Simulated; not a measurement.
## InGa3O3: start and end of a relaxation

This trial cell of InGa3O3 was written down by chemical analogy (P3m1, No. 156). Its size is a guess.

start:

Space group P3m1 (No. 156). a = 3.150 Å, b = 3.150 Å, c = 12.000 Å, α = 90.00°, β = 90.00°, γ = 120.00°
```json
{"atom": "In", "site": "1b", "symmetry": "3m.", "x": "0.3333", "y": "0.6667", "z": "0.7500"}
{"atom": "Ga", "site": "1b", "symmetry": "3m.", "x": "0.3333", "y": "0.6667", "z": "0.3350"}
{"atom": "Ga", "site": "1a", "symmetry": "3m.", "x": "0.0000", "y": "0.0000", "z": "0.5450"}
{"atom": "Ga", "site": "1c", "symmetry": "3m.", "x": "0.6667", "y": "0.3333", "z": "0.0850"}
{"atom": "O", "site": "1a", "symmetry": "3m.", "x": "0.0000", "y": "0.0000", "z": "0.3800"}
{"atom": "O", "site": "1b", "symmetry": "3m.", "x": "0.3333", "y": "0.6667", "z": "0.1750"}
{"atom": "O", "site": "1a", "symmetry": "3m.", "x": "0.0000", "y": "0.0000", "z": "0.0000"}
```

These are results of DFT PBE, scalar-relativistic, plane waves, PAW, not measurements. Cutoff 420 eV, Gaussian smearing, Γ-centred meshes. Cell and atoms relax first on a coarse mesh, the cell is then made exact in the group found at 0.06 to 0.08 Å, and last on a converged mesh; the steps can't lower the symmetry of their start. No spin polarisation.

end:

Space group P3m1 (No. 156). a = 3.081 Å, b = 3.081 Å, c = 14.339 Å, α = 90.00°, β = 90.00°, γ = 120.00°
| atom | site | symmetry | x | y | z |
| --- | --- | --- | --- | --- | --- |
| In | 1b | 3m. | 0.3333 | 0.6667 | 0.7965 |
| Ga | 1b | 3m. | 0.3333 | 0.6667 | 0.2874 |
| Ga | 1a | 3m. | 0.0000 | 0.0000 | 0.6023 |
| Ga | 1c | 3m. | 0.6667 | 0.3333 | 0.0732 |
| O | 1a | 3m. | 0.0000 | 0.0000 | 0.3334 |
| O | 1b | 3m. | 0.3333 | 0.6667 | 0.1595 |
| O | 1a | 3m. | 0.0000 | 0.0000 | 0.0176 |

The symmetry stays P3m1 (No. 156). The volume per atom grows by 14.3 %, from 14.7 to 16.8 Å³. The shortest distance goes from 1.90 Å (Ga–O) to 1.83 Å (Ga–O). The ratio c/a of the conventional cell changes by a factor of 1.22.

For InGa3O3, the volume per atom is 16.8 Å³, the density is 5.2 g/cm³ and the formation energy is −1.17 eV/atom. The gap on the 12×12×4 mesh of the 7-atom cell is 0 eV (a metal).

The zero of energy is the elements' standard structures at the same level (O₂ as a molecule); no fitted shifts are applied. Whether it is stable depends on the other phases of the system, which aren't compared here.

The last run used Gaussian smearing of 0.10 eV. No dispersion correction is applied, so the spacing and binding between layers, chains or molecules are poorly described. A structure relaxed within its symmetry needn't be a true minimum.

Wall time of the runs with 7 atoms in the input, where recorded: PBE single point (2 runs), 56 to 71 s each; PBE cell relaxation (3 runs), 1.9 to 7.7 min each. They ran on one thread of Intel Xeon at 2.5 GHz (Skylake/Cascade Lake). Launch command: `dft run input.yaml --threads 1 --pin off --max-ram 2560MiB --backend cpu --events-out ev --progress --plain --runs-dir out`. The times give a sense of scale, and aren't a controlled comparison. The hosts were shared, so the times are rough. The program was a development build.
